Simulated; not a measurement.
# Stability checks on a candidate for TlS

It was reached by relaxing an invented guess, and it needn't be the stable form of this composition.

The calculation used DFT PBE, scalar-relativistic, plane waves, PAW. Plane waves to 420 eV, a 16×16×16 mesh through Γ for the 2-atom cell and 0.10 eV Gaussian smearing; no spin polarisation.

Space group Fm-3m (No. 225). a = 5.856 Å, b = 5.856 Å, c = 5.856 Å, α = 90.00°, β = 90.00°, γ = 90.00°
| atom | site | symmetry | x | y | z |
| --- | --- | --- | --- | --- | --- |
| Tl | 4a | m-3m | 0.0000 | 0.0000 | 0.0000 |
| S | 4b | m-3m | 0.5000 | 0.0000 | 0.0000 |

Formation energies are uncorrected and refer to the elements' standard structures at the same level.

Q: These tests were run: energy against the elements; phonons at Γ. What do they show?

A:

```tsv
test	result
energy against the elements	−0.18 eV/atom
phonons at Γ	lowest optical mode 110 cm⁻¹
```

It fails none of these tests. Other phases of the system weren't compared here, so this isn't yet thermodynamic stability. Phonons away from Γ weren't computed.

Spin–orbit coupling, which can matter for Tl, is left out. An odd number of electrons in the primitive cell allows no gap without spin; a larger cell or a magnetic state could open one. The reference form of S is held partly by dispersion forces, which this level lacks. The run for the phonons used a 16×16×16 k mesh and Fermi–Dirac smearing of 0.15 eV.

Wall-clock times, where recorded: PBE single point (2 atoms), 0.93 s; PBE cell relaxation (2 atoms), 22 s; PBE phonon run, 63 s. They ran on one thread of Arm Neoverse V1. Launch command: `dft run input.yaml --threads 1 --pin off --max-ram 2560MiB --backend cpu --events-out ev --progress --plain --runs-dir out`. Each time covers all that its run computed. The hosts were shared, and the program was a development build.
